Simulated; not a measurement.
Level of theory: DFT PBE, scalar-relativistic, plane waves, PAW. All cells share a 420 eV cutoff and Γ-centred k meshes spaced about 0.3 Å⁻¹ or finer (0.25 for metals, 2π included). No spin polarisation in the final relaxations.

These are static total energies at zero pressure. All come from trial cells, and lower structures may exist.

**Question.** Order these relaxed structures of Al3H2 by energy, lowest first, with the energy over the lowest of them.
1.

```xyz
5
Lattice="2.7708 0.0000 0.0000 -1.3854 2.3996 0.0000 0.0000 0.0000 9.0966" Properties=species:S:1:pos:R:3 pbc="T T T"
Al    0.0000    0.0000    0.0000
Al    0.0000    1.5997    3.2939
Al    1.3854    0.7999    5.8027
H     0.0000    0.0000    7.2666
H     0.0000    0.0000    1.8300
```

2.

```xyz
5
Lattice="3.0614 0.0000 0.0000 -1.5307 2.6512 0.0000 0.0000 0.0000 7.1326" Properties=species:S:1:pos:R:3 pbc="T T T"
Al    0.0000    1.7675    2.1313
Al    1.5307    0.8837    5.0013
Al    0.0000    0.0000    0.0000
H     0.0000    1.7675    4.2242
H     1.5307    0.8837    2.9085
```

3.

```xyz
5
Lattice="-1.4814 1.4814 6.4401 1.4814 -1.4814 6.4401 1.4814 1.4814 -6.4401" Properties=species:S:1:pos:R:3 pbc="T T T"
Al    0.0000    0.0000    8.3744
Al    0.0000    0.0000    4.5059
Al    0.0000    0.0000    0.0000
H     1.4814    0.0000    3.2201
H     0.0000    1.4814    3.2201
```

4.

```xyz
5
Lattice="2.8329 0.0000 0.0000 -1.4164 2.4533 0.0000 0.0000 0.0000 11.7230" Properties=species:S:1:pos:R:3 pbc="T T T"
Al    1.4164    0.8178    9.4119
Al    0.0000    1.6356    2.3111
Al    0.0000    0.0000    0.0000
H     0.0000    0.0000    5.4861
H     0.0000    0.0000    6.2368
```

**Answer.** 4 (0 meV/atom), 3 (62 meV/atom), 2 (95 meV/atom), 1 (108 meV/atom). Forms: 4 P-3m1; 3 I4/mmm; 2 P-3m1; 1 P-3m1. Counting H atoms around Al (those within 1.25 times the shortest such distance or 1.15 times the sum of covalent radii, 1.27 where that leaves under three; a plus sign parts nearer from farther groups; the shortest distance is added where it exceeds 1.18 times the sum of covalent radii; a slash parts the counts of unlike sites): cell 4 has Al 3+3 from 3.6 Å/2+14+12 from 5.5 Å; cell 3 has Al 4/8 from 3.5 Å; cell 2 has Al 4/6 from 3.4 Å; cell 1 has Al 2/3. Cell 4 holds H–H pairs as short as in free H₂ molecules (shortest 0.75 Å) (bonds between like non-metal atoms; other contacts aren't counted). Even the lowest lies +0.14 eV/atom against the elements.

The k mesh leaves some 4 meV/atom of noise in the energy of each metallic cell. No dispersion correction is applied, so the spacing and binding between layers, chains or molecules are poorly described (P-3m1 at 16.3 Å³/atom, P-3m1 at 12.1 Å³/atom), and this can change margins and order among such cells. With hydrogen, zero-point motion can shift such differences by 10 meV/atom or more. A magnetic state wasn't ruled out in cells without spin, among them P-3m1 at 16.3 Å³/atom, I4/mmm, P-3m1 at 11.6 Å³/atom, P-3m1 at 12.1 Å³/atom. Cells relaxed within their symmetry can be saddle points. Some structure types and database cells were kept out of the candidates from the start, so a known form may be missing.

Time and hardware: 8 of the runs behind this (PBE cell relaxation; inputs of 5 atoms) needed 3.3 to 26 s of wall time each (median 12 s), on one thread of AMD EPYC 7R43 (Zen 3). Launch command: `dft run input.yaml --threads 1 --pin off --max-ram 2560MiB --backend cpu --events-out ev --progress --plain --runs-dir out`. The hosts were shared with other jobs. The program was a development build.
